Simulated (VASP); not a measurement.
Runs of VASP 6.6.1 on CsRe. Symmetry: F-43m, No. 216, cubic system. Conventional cell: a = 6.845 Å, b = 6.845 Å, c = 6.845 Å, α = 90.00°, β = 90.00°, γ = 90.00°. Around Cs (site symmetry -43m) lie 4 Re at 2.96 Å. Around Re (site symmetry -43m) lie 4 Cs at 2.96 Å. The cell was built by a generator and needn't be a form met in nature.

| level | potentials or basis | cutoff (eV) | pressure (GPa) |
| --- | --- | --- | --- |
| PBE | VASP PAW PBE potentials, release 64 (Cs_sv, Re_pv) | 600 | -0.7 |
| PBEsol | VASP PAW PBE potentials, release 64 (Cs_sv, Re) | 520 | -3.0 |
| revPBE | VASP PAW PBE potentials, release 64 (Cs_sv, Re) | 520 | (b) |
| PBE | VASP PAW PBE potentials, release 64 (Cs_sv, Re) | 520 | -0.8 |
| RPBE | VASP PAW PBE potentials, release 64 (Cs_sv, Re) | 520 | (a) |
| PBE | VASP PAW PBE potentials, release 64 (Cs_sv, Re) | 600 | -0.8 |
| LDA | VASP PAW LDA potentials, release 64 (Cs_sv, Re) | 520 | -4.0 |

Alike in all rows: task band structure; no spin polarisation; cell as given; k mesh 7 × 7 × 7; smearing fermi-dirac 0.05 eV.

Task: Estimate the missing entries.

Result: (a) 0.5; (b) 0.1.

Caveats: the PAW data sets were made with another functional, which shifts forces and pressure a little (some runs).

Not every run made on this cell is shown here.

Wall time of the runs with 2 atoms in the input: LDA band structure, 68 s; PBEsol band structure, 88 s; revPBE band structure, 91 s; RPBE band structure, 96 s; PBE band structure (3 runs), 82 s to 3.6 min each. They ran on one MPI rank of Intel Xeon Platinum 8259CL (Skylake/Cascade Lake) or Intel Xeon Platinum 8488C (Sapphire Rapids). This isn't a like-for-like benchmark. The hosts were shared, so the times are rough.
